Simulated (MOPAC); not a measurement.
# TiSe2 at PM7: moving one setting at a time

Which settings matter? One reference run, then one change at a time; some changes are unwise on purpose.

Program: MOPAC 23.2.5. Level of theory: PM7, atoms fixed, no spin polarisation. These are calculated values, not measurements.

**1. Starting point**

Symmetry: P-3m1, No. 164, trigonal system. Conventional cell: a = 3.541 Å, b = 3.541 Å, c = 6.091 Å, α = 90.00°, β = 90.00°, γ = 120.00°. Ti (site symmetry -3m) has 6 Se at 2.55 Å as nearest neighbours. Se (site symmetry 3m) has 3 Ti at 2.55 Å as nearest neighbours.

Structure file:

```
CELL_PARAMETERS angstrom
3.54079 0.00000 0.00000
-1.77039 3.06641 0.00000
0.00000 0.00000 6.09063
ATOMIC_POSITIONS crystal
Ti 0.00000 0.00000 0.00000
Se 0.33333 0.66667 0.24999
Se 0.66667 0.33333 0.75001
```

The structure type (1T (CdI2) bulk) is imposed and need not be the compound's stable one.

**2. The reference run**

The gap of PM6 and PM7 is a difference of Hartree-Fock-like orbital energies, with no screening; it often comes out too large, and it hangs on the parameters.

File run.mop:

```
PM7 1SCF GRADIENTS AUX(PRECISION=6) THREADS=1
crystal as a cluster of 3x3x2 conventional cells

Ti 0.000000 1 0.000000 1 0.000000 1
Se -0.000000 1 2.044275 1 1.522577 1
Se 1.770394 1 1.022138 1 4.568053 1
Ti 0.000000 1 0.000000 1 6.090630 1
Se -0.000000 1 2.044275 1 7.613206 1
Se 1.770394 1 1.022138 1 10.658683 1
Ti -1.770394 1 3.066413 1 0.000000 1
Se -1.770394 1 5.110688 1 1.522577 1
Se -0.000000 1 4.088551 1 4.568053 1
Ti -1.770394 1 3.066413 1 6.090630 1
Se -1.770394 1 5.110688 1 7.613206 1
Se -0.000000 1 4.088551 1 10.658683 1
Ti -3.540789 1 6.132826 1 0.000000 1
Se -3.540789 1 8.177101 1 1.522577 1
Se -1.770394 1 7.154963 1 4.568053 1
Ti -3.540789 1 6.132826 1 6.090630 1
Se -3.540789 1 8.177101 1 7.613206 1
Se -1.770394 1 7.154963 1 10.658683 1
Ti 3.540789 1 0.000000 1 0.000000 1
Se 3.540789 1 2.044275 1 1.522577 1
Se 5.311183 1 1.022138 1 4.568053 1
Ti 3.540789 1 0.000000 1 6.090630 1
Se 3.540789 1 2.044275 1 7.613206 1
Se 5.311183 1 1.022138 1 10.658683 1
Ti 1.770394 1 3.066413 1 0.000000 1
Se 1.770394 1 5.110688 1 1.522577 1
Se 3.540789 1 4.088551 1 4.568053 1
Ti 1.770394 1 3.066413 1 6.090630 1
Se 1.770394 1 5.110688 1 7.613206 1
Se 3.540789 1 4.088551 1 10.658683 1
Ti 0.000000 1 6.132826 1 0.000000 1
Se -0.000000 1 8.177101 1 1.522577 1
Se 1.770394 1 7.154963 1 4.568053 1
Ti 0.000000 1 6.132826 1 6.090630 1
Se -0.000000 1 8.177101 1 7.613206 1
Se 1.770394 1 7.154963 1 10.658683 1
Ti 7.081577 1 0.000000 1 0.000000 1
Se 7.081577 1 2.044275 1 1.522577 1
Se 8.851972 1 1.022138 1 4.568053 1
Ti 7.081577 1 0.000000 1 6.090630 1
Se 7.081577 1 2.044275 1 7.613206 1
Se 8.851972 1 1.022138 1 10.658683 1
Ti 5.311183 1 3.066413 1 0.000000 1
Se 5.311183 1 5.110688 1 1.522577 1
Se 7.081577 1 4.088551 1 4.568053 1
Ti 5.311183 1 3.066413 1 6.090630 1
Se 5.311183 1 5.110688 1 7.613206 1
Se 7.081577 1 4.088551 1 10.658683 1
Ti 3.540789 1 6.132826 1 0.000000 1
Se 3.540789 1 8.177101 1 1.522577 1
Se 5.311183 1 7.154963 1 4.568053 1
Ti 3.540789 1 6.132826 1 6.090630 1
Se 3.540789 1 8.177101 1 7.613206 1
Se 5.311183 1 7.154963 1 10.658683 1
Tv 10.622366 1 0.000000 1 0.000000 1
Tv -5.311183 1 9.199239 1 0.000000 1
Tv 0.000000 1 0.000000 1 12.181259 1
```

The run is started by

```bash
> mopac run.mop
```

Log:

```text
be used
 *  1SCF       - DO 1 SCF AND THEN STOP
 *  THREADS=1  - MULTI-THREADING NOT USED
 *  T=         - A TIME OF 172800.0 SECONDS REQUESTED
 *  DUMP=N     - RESTART FILE WRITTEN EVERY 7200.0 SECONDS REQUESTED
 *  AUX        - OUTPUT AUXILIARY INFORMATION
 *  GRADIENTS  - ALL GRADIENTS TO BE PRINTED
 *******************************************************************************
PM7 1SCF GRADIENTS AUX(PRECISION=6) THREADS=1
 crystal as a cluster of 3x3x2 conventional cells

   ATOM   CHEMICAL          X               Y               Z
  NUMBER   SYMBOL      (ANGSTROMS)     (ANGSTROMS)     (ANGSTROMS)

     1      Ti          0.00000000  *   0.00000000  *   0.00000000  *
     2      Se         -0.00000000  *   2.04427500  *   1.52257700  *
     3      Se          1.77039400  *   1.02213800  *   4.56805300  *
[... 53 lines of this table left out ...]
    57      Tv          0.00000000  *   0.00000000  *  12.18125900  *

                   THE SYSTEM IS A SOLID

                UNIT CELL TRANSLATION VECTORS

              X                Y              Z
    T1 =    10.6223660      0.0000000      0.0000000
    T2 =    -5.3111830      9.1992390      0.0000000
    T3 =     0.0000000      0.0000000     12.1812590

          CARTESIAN COORDINATES

    NO.       ATOM           X           Y           Z

     1        Ti          0.0000      0.0000      0.0000
     2        Se         -0.0000      2.0443      1.5226
     3        Se          1.7704      1.0221      4.5681
[... 50 lines of this table left out ...]
    54        Se          5.3112      7.1550     10.6587

 General Reference for PM7:
 "Optimization of Parameters for Semiempirical Methods VI: More Modifications to the
 NDDO Approximations and Re-optimization of Parameters", J. J. P. Stewart, J. Mol. Mod., 1:32, 19 (2013)

           Empirical Formula: Ti18 Se36  =    54 atoms

      RHF CALCULATION, NO. OF DOUBLY OCCUPIED LEVELS = 144

                   THE SYSTEM IS A SOLID

                UNIT CELL TRANSLATION VECTORS

              X                Y              Z
    T1 =    10.6223660      0.0000000      0.0000000
    T2 =    -5.3111830      9.1992390      0.0000000
    T3 =     0.0000000      0.0000000     12.1812590

 -------------------------------------------------------------------------------
 PM7 1SCF GRADIENTS AUX(PRECISION=6) THREADS=1
 crystal as a cluster of 3x3x2 conventional cells

     1SCF WAS SPECIFIED, SO BFGS WAS NOT USED
     SCF FIELD WAS ACHIEVED

                              PM7 CALCULATION
                                                       MOPAC v23.2.5 Linux

          FINAL HEAT OF FORMATION =      34255.22263 KCAL/MOL =  143323.85149 KJ/MOL

          Calculated Heat of Formation is very large, re-run using keyword 'CHECK'

          H.o.F. per unit cell    =       1903.06792 KCAL, for 18 unit cells, unit cell = Ti1 Se2

          GRADIENT NORM           =      20656.18987          =       2810.95139 PER ATOM
          IONIZATION POTENTIAL    =          6.495395 EV
          HOMO LUMO ENERGIES (EV) =         -6.495 -3.021
          NO. OF FILLED LEVELS    =        144
          MOLECULAR WEIGHT        =       3704.7600         POINT GROUP:  C1

          VOLUME OF UNIT CELL     =       1190.324 CUBIC ANGSTROMS

          DENSITY                 =          5.168 GRAMS/CC
                              A   =         10.622 ANGSTROMS
                              B   =         10.622 ANGSTROMS
                              C   =         12.181 ANGSTROMS
                            ALPHA =         90.000 DEGREES
                            BETA  =         90.000 DEGREES
                            GAMMA =        120.000 DEGREES

           Pressure required to constrain translation vectors
           Tv(  55)  Pressure: 438.31 GPa
           Tv(  56)  Pressure: 438.35 GPa
           Tv(  57)  Pressure: 984.62 GPa

           Stress tensor in GPa using Voigt notation (xx, yy, zz, yz, xz, xy):
             -438.300  -438.315  -498.320    -0.013     0.002    -0.001

          SCF CALCULATIONS        =          1

          WALL-CLOCK TIME         =     27.067 SECONDS
          COMPUTATION TIME        =     27.057 SECONDS

          LARGEST ATOMIC GRADIENTS

          Atom     Label                     Cartesian Gradients           Cartesian Coordinates       |Gradient|
                                           X          Y          Z        X          Y          Z

[... 6 lines left out ...]
       FINAL  POINT  AND  DERIVATIVES
[... 147 lines left out ...]
    146         49 Ti    CARTESIAN Y     6.132826      0.124658  KCAL/ANGSTROM
    147         49 Ti    CARTESIAN Z     0.000000     -0.036659  KCAL/ANGSTROM
    148         50 Se    CARTESIAN X     3.540789     -0.030894  KCAL/ANGSTROM
    149         50 Se    CARTESIAN Y     8.177101      0.017299  KCAL/ANGSTROM
    150         50 Se    CARTESIAN Z     1.522577  -1519.716042  KCAL/ANGSTROM
    151         51 Se    CARTESIAN X     5.311183     -0.000091  KCAL/ANGSTROM
    152         51 Se    CARTESIAN Y     7.154963     -0.060967  KCAL/ANGSTROM
    153         51 Se    CARTESIAN Z     4.568053   1519.520431  KCAL/ANGSTROM
    154         52 Ti    CARTESIAN X     3.540789     -0.157545  KCAL/ANGSTROM
    155         52 Ti    CARTESIAN Y     6.132826      0.006249  KCAL/ANGSTROM
    156         52 Ti    CARTESIAN Z     6.090630      0.103957  KCAL/ANGSTROM
    157         53 Se    CARTESIAN X     3.540789     -0.131560  KCAL/ANGSTROM
    158         53 Se    CARTESIAN Y     8.177101      0.021965  KCAL/ANGSTROM
    159         53 Se    CARTESIAN Z     7.613206  -1519.700317  KCAL/ANGSTROM
    160         54 Se    CARTESIAN X     5.311183      0.035389  KCAL/ANGSTROM
    161         54 Se    CARTESIAN Y     7.154963      0.065305  KCAL/ANGSTROM
    162         54 Se    CARTESIAN Z    10.658683   1519.734630  KCAL/ANGSTROM
    163         55 Tv    CARTESIAN X    10.622366  -7069.496640  KCAL/ANGSTROM
    164         55 Tv    CARTESIAN Y     0.000000  -4081.139181  KCAL/ANGSTROM
    165         55 Tv    CARTESIAN Z     0.000000  -3039.403845  KCAL/ANGSTROM
    166         56 Tv    CARTESIAN X    -5.311183      0.497588  KCAL/ANGSTROM
    167         56 Tv    CARTESIAN Y     9.199239  -8163.449863  KCAL/ANGSTROM
    168         56 Tv    CARTESIAN Z     0.000000   3039.607368  KCAL/ANGSTROM
    169         57 Tv    CARTESIAN X     0.000000     -0.194622  KCAL/ANGSTROM
    170         57 Tv    CARTESIAN Y     0.000000     -0.012360  KCAL/ANGSTROM
    171         57 Tv    CARTESIAN Z    12.181259 -13848.449122  KCAL/ANGSTROM

   ATOM   CHEMICAL          X               Y               Z
  NUMBER   SYMBOL      (ANGSTROMS)     (ANGSTROMS)     (ANGSTROMS)

     1      Ti          0.00000000  *   0.00000000  *   0.00000000  *
     2      Se         -0.00000000  *   2.04427500  *   1.52257700  *
     3      Se          1.77039400  *   1.02213800  *   4.56805300  *
[... 53 lines of this table left out ...]
    57      Tv          0.00000000  *   0.00000000  *  12.18125900  *

                             CARTESIAN COORDINATES

   1   Ti        0.000000000     0.000000000     0.000000000
   2   Se       -0.000000000     2.044275000     1.522577000
   3   Se        1.770394000     1.022138000     4.568053000
[... 50 lines of this table left out ...]
  54   Se        5.311183000     7.154963000    10.658683000

           Empirical Formula: Ti18 Se36  =    54 atoms

                  EIGENVALUES
 -27.90104 -27.87835 -24.34933 -24.34909 -24.34859 -24.34847 -24.34828 -24.34781
 -24.24314 -24.24299 -24.24239 -24.24233 -24.24202 -24.24162 -23.18214 -23.18098
 -23.18063 -23.18034 -23.17988 -23.17941 -23.04588 -23.04495 -23.04453 -23.04282
[... 35 lines of this table left out ...]
  12.01432  12.01639

              NET ATOMIC CHARGES AND DIPOLE CONTRIBUTIONS

  ATOM NO.   TYPE          CHARGE      No. of ELECS.   s-Pop       p-Pop       d-Pop
    1         Ti          -0.466047        4.4660     0.68415     0.24343     3.53848
    2         Se           0.231936        5.7681     1.90356     3.86450
    3         Se           0.232922        5.7671     1.90354     3.86354
[... 50 lines of this table left out ...]
   54         Se           0.232438        5.7676     1.90357     3.86400

          ATOMIC ORBITAL ELECTRON POPULATIONS

     Atom    s        px        py        pz      x^2-y^2     xz        z^2       yz        xy
    1 Ti   0.68415   0.07523   0.07525   0.09294   0.69187   0.91591   0.32317   0.92085   0.68667
    2 Se   1.90356   1.17565   1.17457   1.51428
    3 Se   1.90354   1.17490   1.17436   1.51427
[... 50 lines of this table left out ...]
   54 Se   1.90357   1.17521   1.17455   1.51424

 **********************
 *                    *
 * JOB ENDED NORMALLY *
 *                    *
 **********************

 TOTAL JOB TIME:            27.10 SECONDS

 == MOPAC DONE ==
```

It took 27 s on 1 thread of Arm Neoverse V2, shared host; peak memory 0.033 GiB.

Gap 3.47 eV. The 54 atoms of the cluster fold only a few k-points onto the zone centre, so gap and energy may not be converged in the cluster's size. The state is unphysical (a heat of formation of +634 kcal/mol an atom), so these numbers say nothing of the crystal.

**3. Change: method = RM1**

run.mop, as its differences from that of step 2:

```diff
@@ -1,2 +1,2 @@
-PM7 1SCF GRADIENTS AUX(PRECISION=6) THREADS=1
+RM1 1SCF GRADIENTS AUX(PRECISION=6) THREADS=1
 crystal as a cluster of 3x3x2 conventional cells
```

The run is started by

```bash
> mopac run.mop
```

Log:

```text
[... start of the log left out ...]
    46        Ti          5.3112      3.0664      6.0906
    47        Se          5.3112      5.1107      7.6132
    48        Se          7.0816      4.0886     10.6587
    49        Ti          3.5408      6.1328      0.0000
    50        Se          3.5408      8.1771      1.5226
    51        Se          5.3112      7.1550      4.5681
    52        Ti          3.5408      6.1328      6.0906
    53        Se          3.5408      8.1771      7.6132
    54        Se          5.3112      7.1550     10.6587

 DATA ARE NOT AVAILABLE FOR ELEMENT NO. 22
 DATA ARE NOT AVAILABLE FOR ELEMENT NO. 34

          SOME ELEMENTS HAVE BEEN SPECIFIED FOR WHICH
          NO PARAMETERS ARE AVAILABLE.  CALCULATION STOPPED.

          Parameters for some elements are missing

           Empirical Formula: Ti18 Se36  =    54 atoms

 ******************************************************************************
 *                                                                            *
 *     Error and normal termination messages reported in this calculation     *
 *                                                                            *
 * Parameters for some elements are missing                                   *
 * JOB ENDED NORMALLY                                                         *
 *                                                                            *
 ******************************************************************************

 TOTAL JOB TIME:             0.00 SECONDS

 == MOPAC DONE ==
```

It took 0.04 s on 1 thread of Arm Neoverse V2, shared host; peak memory 0.013 GiB.

The program refused the job: «Parameters for some elements are missing».

**4. Change: method = PM6-D3H4**

run.mop, as its differences from that of step 3:

```diff
@@ -1,2 +1,2 @@
-RM1 1SCF GRADIENTS AUX(PRECISION=6) THREADS=1
+PM6-D3H4 1SCF GRADIENTS AUX(PRECISION=6) THREADS=1
 crystal as a cluster of 3x3x2 conventional cells
```

The run is started by

```bash
> mopac run.mop
```

Log:

```text
4 METHOD
 *  1SCF       - DO 1 SCF AND THEN STOP
 *  THREADS=1  - MULTI-THREADING NOT USED
 *  T=         - A TIME OF 172800.0 SECONDS REQUESTED
 *  DUMP=N     - RESTART FILE WRITTEN EVERY 7200.0 SECONDS REQUESTED
 *  AUX        - OUTPUT AUXILIARY INFORMATION
 *  GRADIENTS  - ALL GRADIENTS TO BE PRINTED
 *******************************************************************************
PM6-D3H4 1SCF GRADIENTS AUX(PRECISION=6) THREADS=1
 crystal as a cluster of 3x3x2 conventional cells

   ATOM   CHEMICAL          X               Y               Z
  NUMBER   SYMBOL      (ANGSTROMS)     (ANGSTROMS)     (ANGSTROMS)

     1      Ti          0.00000000  *   0.00000000  *   0.00000000  *
     2      Se         -0.00000000  *   2.04427500  *   1.52257700  *
     3      Se          1.77039400  *   1.02213800  *   4.56805300  *
[... 53 lines of this table left out ...]
    57      Tv          0.00000000  *   0.00000000  *  12.18125900  *

                   THE SYSTEM IS A SOLID

                UNIT CELL TRANSLATION VECTORS

              X                Y              Z
    T1 =    10.6223660      0.0000000      0.0000000
    T2 =    -5.3111830      9.1992390      0.0000000
    T3 =     0.0000000      0.0000000     12.1812590

          CARTESIAN COORDINATES

    NO.       ATOM           X           Y           Z

     1        Ti          0.0000      0.0000      0.0000
     2        Se         -0.0000      2.0443      1.5226
     3        Se          1.7704      1.0221      4.5681
[... 50 lines of this table left out ...]
    54        Se          5.3112      7.1550     10.6587

 General Reference for PM6:
 "Optimization of Parameters for Semiempirical Methods V: Modification of NDDO Approximations
 and Application to 70 Elements", J. J. P. Stewart, J. Mol. Mod., 13, 1173-1213 (2007)

           Empirical Formula: Ti18 Se36  =    54 atoms

      RHF CALCULATION, NO. OF DOUBLY OCCUPIED LEVELS = 144

 ALL CONVERGERS ARE NOW FORCED ON
 SHIFT=10, PULAY ON, CAMP-KING ON
 AND ITERATION COUNTER RESET

                   THE SYSTEM IS A SOLID

                UNIT CELL TRANSLATION VECTORS

              X                Y              Z
    T1 =    10.6223660      0.0000000      0.0000000
    T2 =    -5.3111830      9.1992390      0.0000000
    T3 =     0.0000000      0.0000000     12.1812590

 -------------------------------------------------------------------------------
 PM6-D3H4 1SCF GRADIENTS AUX(PRECISION=6) THREADS=1
 crystal as a cluster of 3x3x2 conventional cells

     1SCF WAS SPECIFIED, SO BFGS WAS NOT USED
     SCF FIELD WAS ACHIEVED

                              PM6-D3H4 CALCULATION
                                                       MOPAC v23.2.5 Linux

          FINAL HEAT OF FORMATION =       3439.07064 KCAL/MOL =   14389.07157 KJ/MOL
          H.o.F. per unit cell    =        191.05948 KCAL, for 18 unit cells, unit cell = Ti1 Se2

[... 4 lines left out ...]
          MOLECULAR WEIGHT        =       3704.7600         POINT GROUP:  C1
[... 35 lines left out ...]
       FINAL  POINT  AND  DERIVATIVES
[... 174 lines left out ...]
   ATOM   CHEMICAL          X               Y               Z
  NUMBER   SYMBOL      (ANGSTROMS)     (ANGSTROMS)     (ANGSTROMS)

     1      Ti          0.00000000  *   0.00000000  *   0.00000000  *
     2      Se         -0.00000000  *   2.04427500  *   1.52257700  *
     3      Se          1.77039400  *   1.02213800  *   4.56805300  *
[... 53 lines of this table left out ...]
    57      Tv          0.00000000  *   0.00000000  *  12.18125900  *

                             CARTESIAN COORDINATES

   1   Ti        0.000000000     0.000000000     0.000000000
   2   Se       -0.000000000     2.044275000     1.522577000
   3   Se        1.770394000     1.022138000     4.568053000
[... 50 lines of this table left out ...]
  54   Se        5.311183000     7.154963000    10.658683000

           Empirical Formula: Ti18 Se36  =    54 atoms

                  EIGENVALUES
 -26.34202 -26.33542 -26.28746 -26.27579 -26.21855 -26.18581 -26.00077 -25.99011
 -25.96340 -25.95327 -25.95303 -25.94403 -25.93065 -25.89670 -25.88170 -25.87498
 -25.85394 -25.83619 -25.82766 -25.78501 -25.74518 -25.71937 -25.62403 -25.61876
[... 35 lines of this table left out ...]
   2.45043   2.58973

              NET ATOMIC CHARGES AND DIPOLE CONTRIBUTIONS

  ATOM NO.   TYPE          CHARGE      No. of ELECS.   s-Pop       p-Pop       d-Pop
    1         Ti           0.186893        3.8131     0.00761     0.97174     2.83375
    2         Se          -0.050040        6.0500     1.99800     4.05204
    3         Se           0.021340        5.9787     1.99783     3.98083
[... 50 lines of this table left out ...]
   54         Se          -0.069420        6.0694     1.99773     4.07169

          ATOMIC ORBITAL ELECTRON POPULATIONS

     Atom    s        px        py        pz      x^2-y^2     xz        z^2       yz        xy
    1 Ti   0.00761   0.33173   0.33370   0.30631   0.56669   0.66018   0.36599   0.67915   0.56174
    2 Se   1.99800   1.41367   1.40421   1.23417
    3 Se   1.99783   1.36759   1.39549   1.21775
[... 50 lines of this table left out ...]
   54 Se   1.99773   1.38240   1.41646   1.27283

 **********************
 *                    *
 * JOB ENDED NORMALLY *
 *                    *
 **********************

 TOTAL JOB TIME:           115.16 SECONDS

 == MOPAC DONE ==
```

Run time: 1.9 min. Hardware: 1 thread of Arm Neoverse V2, shared host; peak memory 0.049 GiB.

Totals of another method or basis aren't compared here. The state is unphysical (a heat of formation of +64 kcal/mol an atom), so these numbers say nothing of the crystal.

**5. Change: method = MNDOD**

run.mop, as its differences from that of step 4:

```diff
@@ -1,2 +1,2 @@
-PM6-D3H4 1SCF GRADIENTS AUX(PRECISION=6) THREADS=1
+MNDOD 1SCF GRADIENTS AUX(PRECISION=6) THREADS=1
 crystal as a cluster of 3x3x2 conventional cells
```

The run is started by

```bash
> mopac run.mop
```

Log:

```text
[... start of the log left out ...]
    46        Ti          5.3112      3.0664      6.0906
    47        Se          5.3112      5.1107      7.6132
    48        Se          7.0816      4.0886     10.6587
    49        Ti          3.5408      6.1328      0.0000
    50        Se          3.5408      8.1771      1.5226
    51        Se          5.3112      7.1550      4.5681
    52        Ti          3.5408      6.1328      6.0906
    53        Se          3.5408      8.1771      7.6132
    54        Se          5.3112      7.1550     10.6587

 DATA ARE NOT AVAILABLE FOR ELEMENT NO. 22
 DATA ARE NOT AVAILABLE FOR ELEMENT NO. 34

          SOME ELEMENTS HAVE BEEN SPECIFIED FOR WHICH
          NO PARAMETERS ARE AVAILABLE.  CALCULATION STOPPED.

          Parameters for some elements are missing

           Empirical Formula: Ti18 Se36  =    54 atoms

 ******************************************************************************
 *                                                                            *
 *     Error and normal termination messages reported in this calculation     *
 *                                                                            *
 * Parameters for some elements are missing                                   *
 * JOB ENDED NORMALLY                                                         *
 *                                                                            *
 ******************************************************************************

 TOTAL JOB TIME:             0.00 SECONDS

 == MOPAC DONE ==
```

Wall time 0.05 s (1 thread of Arm Neoverse V2, shared host); peak memory 0.014 GiB.

The program refused the job: «Parameters for some elements are missing».

[end of part 1 of 2]
